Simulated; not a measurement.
# Notes on CsYCdSe3

```xyz
12
Lattice="4.1641 -0.0271 0.0140 2.1327 -7.8825 0.0082 -0.0365 0.0017 -10.9116" Properties=species:S:1:pos:R:3 pbc="T T T"
Cs    4.2978   -4.1633   -8.3607
Cs    2.0134   -3.7733   -2.8162
Y     6.0866   -7.7670  -10.8386
Y     2.1597   -7.8011   -5.1607
Cd    2.3465   -0.7143   -8.3879
Cd    4.1140   -6.9672   -2.6236
Se    2.2300   -1.8767  -10.3826
Se    3.9593   -6.0487   -4.9455
Se    4.2878   -5.7526   -0.6392
Se    1.9681   -1.8866   -6.0235
Se    1.9221   -6.7845   -8.2079
Se    4.2193   -0.9595   -2.5655
```

Level: r2SCAN, no spin polarisation; 500 eV; 5×3×2 (shifted by 0.5, 0.5, 0 steps) mesh; fermi-dirac occupations (width 0.1 eV); the program, fixed geometry.

Problem. Where is the largest force?

Solution. The largest is on Cd5: 3.71 eV/Å, components (-1.54, 0.12, 3.37). It makes 141° with the line to a nearest neighbour, Se7 at 2.31 Å, pointing away from it.

Problem. How is the charge shared?

Solution. Bader charges in e: Cs +0.80, Y +1.92, Cd +0.60, Se -1.20 to -1.05. In the mean Y gives up most and Se takes most.

Problem. Is the cell too large or too small?

Solution. The pressure is 5.4 GPa (compression positive), so with the atoms held at these fractions the cell would first expand; the forces are large, so a full relaxation may end otherwise. The principal stresses 1.1, 5.8, 9.4 GPa differ, so its shape would change too.

Problem. What is the band gap?

Solution. The gap on the k mesh is 2.81 eV; the mesh may miss the band edges, so the true gap of this level can be smaller.

Problem. Which orbitals make up the band edges?

Solution. Within 0.7 eV of the edges, the states project mainly on Se p (90 %) below the gap and on Y d (64 %) and Se p (13 %) above it.

Problem. Describe some of the short contacts.

Solution. Cd–Se at 2.31 Å: least valence density 0.66 e/Å³ and ELF 0.35 there. Y–Se at 2.52 Å: least valence density 0.50 e/Å³ and ELF 0.32 there. Y–Cd at 3.05 Å: least valence density 0.16 e/Å³ and ELF 0.10 there. These are pseudo-fields; inside the PAW spheres they differ from the all-electron ones.

Origin: a known structure type with other elements, at an estimated volume, so it need not be a known compound. Caveats: an odd or shifted mesh can miss the band edges, so this level's true gap may be smaller; atoms or cell far from equilibrium.

Cost: the run behind this (12 atoms in its input) took 4.6 min on one thread (processor not recorded). The program was a development build.
